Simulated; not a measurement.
# Two states of NiO

```yaml
crystal:
  lattice:
    - [4.16870, 2.08435, 2.08435]
    - [2.08435, 4.16870, 2.08435]
    - [2.08435, 2.08435, 4.16870]
  atoms:
    - { symbol: Ni, position: [0.00000, 0.00000, 0.00000] }
    - { symbol: Ni, position: [0.50000, 0.50000, 0.50000] }
    - { symbol: O, position: [0.25000, 0.25000, 0.25000] }
    - { symbol: O, position: [0.75000, 0.75000, 0.75000] }
```

The numbers come from plane-wave PAW DFT: r2SCAN, 500 eV, 7×7×7 Γ-centred k points, fermi-dirac occupations (width 0.0661 eV). Nothing was relaxed.

State A: Ni1 up, Ni2 up (collinear spin). State B: Ni1 up, Ni2 down (collinear spin).

Task: Compare the two self-consistent states.

Result: State B is lower by 85.3 meV an atom at zero smearing.

```tsv
state	free energy (meV/atom)	largest moment in a small sphere (μB)	net moment (μB/cell)	gap on mesh (eV)	pressure (GPa)	largest force (eV/Å)
A	85.3	1.67	4.00	0.77	3.2	0.00
B	0.0	1.57	0.00	2.51	-0.9	0.00
```

Origin: a known structure type with other elements, at an estimated volume, so it need not be a known compound. Caveats: gaps of Fe, Co and Ni magnets come out low on these datasets; an odd or shifted mesh can miss the band edges, so this level's true gap may be smaller.

Of two timed runs behind this (inputs of 4 atoms), the shorter took 96 s of wall time and the longer 1.7 min, on one thread (processor not recorded). The program was a development build.
